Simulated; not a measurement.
**Exact exchange in KBiTe₂: computed gaps and pressures at one geometry**

```xyz
4
Lattice="2.2984 1.3270 8.3138 -2.2984 1.3270 8.3138 0.0000 -2.6540 8.3138" Properties=species:S:1:pos:R:3 pbc="T T T"
K     0.0000    0.0000   12.4707
Bi    0.0000    0.0000    0.0000
Te    0.0000    0.0000    6.5515
Te    0.0000    0.0000   18.3900
```

All runs: unnamed code, plane waves and PAW, scalar-relativistic (no spin–orbit coupling), 4×4×4 k-mesh, Gaussian smearing of 0.05 eV, no spin polarisation. Semilocal reference PBE: gap 1.16 eV, pressure 0.0 GPa. The hybrids carry no U.

(1) How do gap and pressure depend on the exact exchange?

Answers

(1) 
| functional | gap | pressure (GPa) | cutoff (eV) | core-seconds |
| --- | --- | --- | --- | --- |
| HSE06-type hybrid with an exact-exchange fraction of 0.15 and a screening parameter of 0.5 Å⁻¹ | 1.28 eV | -0.4 | 420 | 270 |
| PBE0-type hybrid with an exact-exchange fraction of 0.05 | 1.37 eV | -0.2 | 420 | 260 |
| PBE0-type hybrid with an exact-exchange fraction taken as 1/ε∞ | 1.54 eV | -0.4 | 420 | 880 |
| HSE06-type hybrid with a screening parameter of 0.3 Å⁻¹ | 1.54 eV | -0.9 | 420 | 280 |
| HSE06 + D3(BJ) | 1.67 eV | -3.0 | 420 | 280 |
| HSE06 | 1.67 eV | -1.0 | 420 | 280 |
| HSE06-type hybrid with an exact-exchange fraction of 0.35 and a screening parameter of 0.3 Å⁻¹ | 1.70 eV | -1.2 | 420 | 310 |
| HSE06-type hybrid with an exact-exchange fraction of 0.45 and a screening parameter of 0.3 Å⁻¹ | 1.87 eV | -1.5 | 420 | 350 |

In the PBE0 form the gap grows almost linearly with the exact-exchange fraction, by 0.44 eV for each tenth. The dielectric-dependent PBE0 form takes the fraction 0.087 = 1/ε∞, that is ε∞ = 11.5. On shared hosts the hybrid runs at the reference's cutoff took roughly 20 to 70 times the core time of the semilocal one on the same mesh, with some more bands.

Caveats: core times come from shared hosts and scatter; gaps are read on a coarse mesh; stress loosely converged; the structure is a database's computed cell or a hypothetical one, not a measured crystal.

Exact exchange widens the gap in every hybrid, but its range matters as much as its amount. At a screening parameter of 0.3 Å⁻¹ the gap rises steadily with the fraction, yet a PBE0-type fraction of only 0.087 already matches the 1.54 eV of the screened hybrid at that range. The band edges should be mainly Te 5p below and Bi 6p above. Nonlocal exchange lowers the filled states relative to the empty ones, and its unscreened long-range tail adds to that separation with little effect on the bonding. This probably explains why the two functionals agree on the gap but differ in pressure.

The negative pressures suggest that the hybrids favour a somewhat smaller cell than PBE. D3 strengthens this pull through interatomic attraction, while leaving the gap at 1.67 eV because it doesn't enter the electronic potential at fixed geometry. Spin–orbit coupling would probably lower the Bi 6p conduction edge considerably, so the agreement of any one functional with a measured gap wouldn't by itself validate its exchange fraction.

Hardware used for the timed runs behind this: 4 threads of Arm Neoverse N1. The machines were shared, and the program was a development build.
